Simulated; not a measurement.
All numbers below come from an electronic-structure code, DFT PBE, scalar-relativistic, plane waves, PAW. All cells share a 420 eV cutoff and Γ-centred k meshes spaced at most about 0.3 Å⁻¹ (about 0.25 or finer for metals, 2π included). No spin polarisation in the final relaxations.

All energies are static (0 K, no zero-point motion). All come from trial cells, and lower structures may exist.

Question: These unrelaxed guesses for MgSi2N are each relaxed within their symmetry. Order them by the energy at which they end, lowest first.
A.

```xyz
4
Lattice="3.1673 -1.4972 0.0000 3.1673 1.4972 0.0000 -3.0071 0.0000 5.3295" Properties=species:S:1:pos:R:3 pbc="T T T"
Mg   -1.5036    0.0000    2.6647
Si    0.4416    0.0000    3.9857
Si    2.8859    0.0000    1.3438
N     0.0000    0.0000    0.0000
```

B.

```xyz
4
Lattice="3.7862 0.0000 0.0000 0.0000 3.7862 0.0000 0.0000 0.0000 3.5326" Properties=species:S:1:pos:R:3 pbc="T T T"
Mg    1.8931    1.8931    0.0000
Si    0.0000    1.8931    1.7663
Si    1.8931    0.0000    1.7663
N     0.0000    0.0000    0.0000
```

C.

```xyz
4
Lattice="3.0471 0.0000 0.0000 0.0000 3.0471 0.0000 0.0000 0.0000 6.4724" Properties=species:S:1:pos:R:3 pbc="T T T"
Mg    0.0000    0.0000    3.2362
Si    1.5236    1.5236    1.7068
Si    1.5236    1.5236    4.7656
N     0.0000    0.0000    0.0000
```

D.

```xyz
4
Lattice="2.1353 1.2328 3.8693 -2.1353 1.2328 3.8693 0.0000 -2.4656 3.8693" Properties=species:S:1:pos:R:3 pbc="T T T"
Mg    0.0000    0.0000    5.8040
Si    0.0000    0.0000    3.8433
Si    0.0000    0.0000    7.7647
N     0.0000    0.0000    0.0000
```

Answer: A (ends in C2/m, 0 meV/atom), D (ends in R-3m, 49 meV/atom), B (ends in P4/mmm, 292 meV/atom), C (ends in P4/mmm, 0.44 eV/atom). Even the lowest end lies +0.29 eV/atom against the elements.

In C2/m, R-3m, P4/mmm at 14.1 Å³/atom, P4/mmm at 13.2 Å³/atom an odd number of electrons in the primitive cell allows no gap without spin; a larger cell or a magnetic state could open one. A magnetic state wasn't ruled out in cells without spin, among them P4/mmm at 13.2 Å³/atom. Cells relaxed within their symmetry can be saddle points. Some candidate types were left out of the draw beforehand, so a known form may be missing.

Time and hardware: 4 of the runs behind this (PBE cell relaxation; inputs of 4 atoms) took 60 s to 5.8 min of wall time each, on one thread of AMD EPYC (Zen 3). Launch command: `dft run input.yaml --threads 1 --pin off --max-ram 2560MiB --backend cpu --events-out ev --progress --plain --runs-dir out`. The hosts were shared, so the times are rough. The program was a development build.
